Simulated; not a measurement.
Method: DFT PBE, scalar-relativistic, plane waves, PAW. Settings: cutoff 420 eV, Γ-centred meshes spaced at most about 0.3 Å⁻¹, and about 0.25 Å⁻¹ or finer for metals (2π included), Gaussian smearing. No spin polarisation.

These are static total energies at zero pressure.

Question: Which of these relaxed structures of MgCd2O3 is the lowest in energy?
A.

```cif
data_structure
_symmetry_space_group_name_H-M 'P4/nmm:1'
_symmetry_Int_Tables_number 129
_cell_length_a 3.2805
_cell_length_b 3.2805
_cell_length_c 13.8822
_cell_angle_alpha 90.000
_cell_angle_beta 90.000
_cell_angle_gamma 90.000
_cell_volume 149.40
loop_
_atom_site_label
_atom_site_type_symbol
_atom_site_symmetry_multiplicity
_atom_site_Wyckoff_symbol
_atom_site_fract_x
_atom_site_fract_y
_atom_site_fract_z
_atom_site_occupancy
Mg1 Mg 2 c 0.00000 0.50000 0.92471 1
Cd1 Cd 2 c 0.00000 0.50000 0.23682 1
Cd2 Cd 2 c 0.50000 0.00000 0.41052 1
O1 O 2 c 0.50000 0.00000 0.23000 1
O2 O 2 c 0.00000 0.50000 0.41226 1
O3 O 2 c 0.50000 0.00000 0.92875 1
```

B.

```cif
data_structure
_symmetry_space_group_name_H-M 'P-3m1'
_symmetry_Int_Tables_number 164
_cell_length_a 3.2385
_cell_length_b 3.2385
_cell_length_c 8.0896
_cell_angle_alpha 90.000
_cell_angle_beta 90.000
_cell_angle_gamma 120.000
_cell_volume 73.48
loop_
_atom_site_label
_atom_site_type_symbol
_atom_site_symmetry_multiplicity
_atom_site_Wyckoff_symbol
_atom_site_fract_x
_atom_site_fract_y
_atom_site_fract_z
_atom_site_occupancy
Mg1 Mg 1 b 0.00000 0.00000 0.50000 1
Cd1 Cd 2 d 0.66667 0.33333 0.82324 1
O1 O 2 d 0.33333 0.66667 0.64134 1
O2 O 1 a 0.00000 0.00000 0.00000 1
```

C.

```cif
data_structure
_symmetry_space_group_name_H-M 'I4/mmm'
_symmetry_Int_Tables_number 139
_cell_length_a 3.2859
_cell_length_b 3.2859
_cell_length_c 13.8446
_cell_angle_alpha 90.000
_cell_angle_beta 90.000
_cell_angle_gamma 90.000
_cell_volume 149.48
loop_
_atom_site_label
_atom_site_type_symbol
_atom_site_symmetry_multiplicity
_atom_site_Wyckoff_symbol
_atom_site_fract_x
_atom_site_fract_y
_atom_site_fract_z
_atom_site_occupancy
Mg1 Mg 2 a 0.00000 0.00000 0.00000 1
Cd1 Cd 4 e 0.50000 0.50000 0.16544 1
O1 O 4 e 0.00000 0.00000 0.15618 1
O2 O 2 b 0.50000 0.50000 0.00000 1
```

Answer: B. The next of these, A, lies 18 meV/atom higher. Forms: B P-3m1; A P4/nmm; C I4/mmm. Counting O atoms around Cd and Mg (those within 1.25 times the shortest such distance or 1.15 times the sum of covalent radii, 1.27 where that leaves under three): B has Mg 6, Cd 6; A has Mg 6, Cd 6; C has Mg 6, Cd 6. All come from invented guesses. Shaken at random and relaxed again, B came back. The lowest form computed isn't among them: it has Mg and Cd ordered on wurtzite sites, space group Cmc2_1 (No. 36), 15.1 Å³/atom and lies 24 meV/atom below the best shown.

For metals, differences of a few meV/atom aren't resolved. Cells without such a test can be saddle points. Some types were kept out of the candidates beforehand, so the set may lack a known form.
